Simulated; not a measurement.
# 4 guesses for KTi₄Zn₂ and where they end

Method: DFT PBE, scalar-relativistic, plane waves, PAW. All cells share a 420 eV cutoff and Γ-centred k meshes spaced about 0.3 Å⁻¹ or finer (0.25 for metals, 2π included). Collinear spin in cells that started with moments and kept them past the coarse steps, no spin elsewhere.

Each guess was relaxed in cell and atoms at zero pressure, within the symmetry of its start. All energies are static (0 K, no zero-point motion). Coordination counts all near atoms (those within 1.25 times the shortest distance at each site; a slash parts the counts of unlike sites).

| guess | made from | start group | V start (Å³/atom) | end group | V end (Å³/atom) | coordination at the end | gap on mesh (eV) | E over the lowest end (meV/atom) |
| --- | --- | --- | --- | --- | --- | --- | --- | --- |
| 1 | a cell proposed by chemical analogy | Pmmm | 22.2 | ? | ? | ? | ? | ? |
| 2 | a cell proposed by chemical analogy | P4/mmm | 22.2 | P4/mmm | 22.6 | K 12, Ti 8, Zn 12 | 0 | 164 |
| 3 | a cell proposed by chemical analogy | P4mm | 22.5 | P4mm | 23.1 | K 12, Ti 8/12, Zn 8 | 0 | 0 |
| 4 | Pr2ZnAs4 type | P-4m2 | 17.0 | P-4m2 | 22.8 | K 12, Ti 8/12, Zn 8 | 0 | 19 |

Guess 1 as it starts:

```xyz
7
Lattice="4.3000 0.0000 0.0000 0.0000 4.3000 0.0000 0.0000 0.0000 8.4000" Properties=species:S:1:pos:R:3 pbc="T T T"
K     2.1500    0.0000    4.2000
Ti    2.1500    0.0000    0.0000
Ti    0.0000    2.1500    0.0000
Ti    2.1500    2.1500    6.8880
Ti    2.1500    2.1500    1.5120
Zn    0.0000    0.0000    1.5120
Zn    0.0000    0.0000    6.8880
```

Task: Fill in the missing row: what does this guess relax into, and where does it rank?

Result: It ends in space group Pmmm (No. 47), with a = 3.832 Å, b = 4.010 Å, c = 10.451 Å, 22.9 Å³/atom and no gap; its coordination is K 12, Ti 8/12, Zn 8. It lies 61 meV/atom over the lowest end, above guess 4 and below guess 2. Counting all near atoms, this end and the lowest (guess 3) both have K 12, Ti 8/12, Zn 8.

```cif
data_structure
_symmetry_space_group_name_H-M 'P 1'
_symmetry_Int_Tables_number 1
_cell_length_a 3.8319
_cell_length_b 4.0103
_cell_length_c 10.4512
_cell_angle_alpha 90.000
_cell_angle_beta 90.000
_cell_angle_gamma 90.000
_cell_volume 160.60
loop_
_atom_site_label
_atom_site_type_symbol
_atom_site_fract_x
_atom_site_fract_y
_atom_site_fract_z
_atom_site_occupancy
K1 K 0.50000 0.00000 0.50000 1
Ti1 Ti 0.50000 0.00000 0.00000 1
Ti2 Ti 0.00000 0.50000 0.00000 1
Ti3 Ti 0.50000 0.50000 0.80811 1
Ti4 Ti 0.50000 0.50000 0.19189 1
Zn1 Zn 0.00000 0.00000 0.19551 1
Zn2 Zn 0.00000 0.00000 0.80449 1
```

Energies over the elements count from the elements' standard structures at the same level, with no fitted energy shifts.

Task: Is the lowest end bound against the elements?

Result: No: its formation energy is +0.14 eV/atom. The separate elements lie lower, so it is unstable against them.

A magnetic state wasn't ruled out in cells without spin, among them Pmmm. With atoms moved at random, P-4m2 and Pmmm came back. The P4mm cell has imaginary phonons, to 21i cm⁻¹ on its k mesh, which in a cell without a gap can be an artefact. Without a clear test, and held by symmetry: P4/mmm. A lower structure may well exist outside this small set. Some structure types and database cells were kept out of the candidates from the start, so a known form may be missing.

Time and hardware: 8 of the runs behind this (PBE cell relaxation; inputs of 7 atoms) took 47 s to 4 min of wall time each (median 70 s), on one thread of Intel Xeon 6975P-C (Granite Rapids). Launch command: `dft run input.yaml --threads 1 --pin off --max-ram 2560MiB --backend cpu --events-out ev --progress --plain --runs-dir out`. The hosts were shared, so the times are rough. The program was a development build.
